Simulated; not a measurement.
Theory: DFT PBE, scalar-relativistic, plane waves, PAW. Several structures of NbC2 from a search were relaxed, and the powder pattern of one of them was computed from 10° to 70° in 2θ (λ = 1.5406 Å).

Cu Kα1 powder pattern (kinematic, no thermal factors).
| 2θ (°) | relative intensity |
| --- | --- |
| 22.68 | 52 |
| 32.55 | 66 |
| 40.04 | 100 |
| 46.30 | 8 |
| 57.74 | 33 |
| 58.09 | 20 |
| 63.17 | 19 |
| 68.19 | 8 |

Problem. Which structure gives it?
1.

Space group Immm (No. 71). a = 3.073 Å, b = 4.527 Å, c = 4.603 Å, α = 90.00°, β = 90.00°, γ = 90.00°
| atom | site | symmetry | x | y | z |
| --- | --- | --- | --- | --- | --- |
| Nb | 2a | mmm | 0.0000 | 0.0000 | 0.0000 |
| C | 4j | mm2 | 0.5000 | 0.0000 | 0.3525 |

2.

Space group R-3m:H (No. 166). a = 3.113 Å, b = 3.113 Å, c = 12.162 Å, α = 90.00°, β = 90.00°, γ = 120.00°
```json
{"atom": "Nb", "site": "3b", "symmetry": "-3m", "x": "0.6667", "y": "0.3333", "z": "0.8333"}
{"atom": "C", "site": "6c", "symmetry": "3m", "x": "0.0000", "y": "0.0000", "z": "0.9448"}
```

3.

Space group P-6m2 (No. 187). a = 3.173 Å, b = 3.173 Å, c = 3.918 Å, α = 90.00°, β = 90.00°, γ = 120.00°
```json
{"atom": "Nb", "site": "1a", "symmetry": "-6m2", "x": "0.0000", "y": "0.0000", "z": "0.0000"}
{"atom": "C", "site": "2h", "symmetry": "3m.", "x": "0.3333", "y": "0.6667", "z": "0.3311"}
```

4.

Space group C2/c (No. 15). a = 5.307 Å, b = 5.322 Å, c = 5.981 Å, α = 90.00°, β = 96.61°, γ = 90.00°
```csv
atom,site,symmetry,x,y,z
Nb,4e,2,0.5000,0.9226,0.2500
C,8f,1,0.2922,0.8196,0.9148
```

Solution. 3. Its strongest line, at 2θ = 40.04°, has d = λ/(2 sin θ) = 2.250 Å and is the (1 0 1) reflection of the conventional P-6m2 cell with a = 3.173 Å, c = 3.918 Å. The others have their strongest lines at 23.7° (C2/c); 27.6° (Immm); 36.4° (R-3m). In energy it lies 145 meV/atom above the lowest of those shown.

These are computed cells and needn't be stable.

Run times: 4 of the runs behind this (PBE cell relaxation; inputs of 3 to 6 atoms) took 21 to 45 s of wall time each, on one thread of Intel Xeon 6975P-C (Granite Rapids). Launch command: `dft run input.yaml --threads 1 --pin off --max-ram 2560MiB --backend cpu --events-out ev --progress --plain --runs-dir out`. The hosts were shared, so the times are rough. The program was a development build.
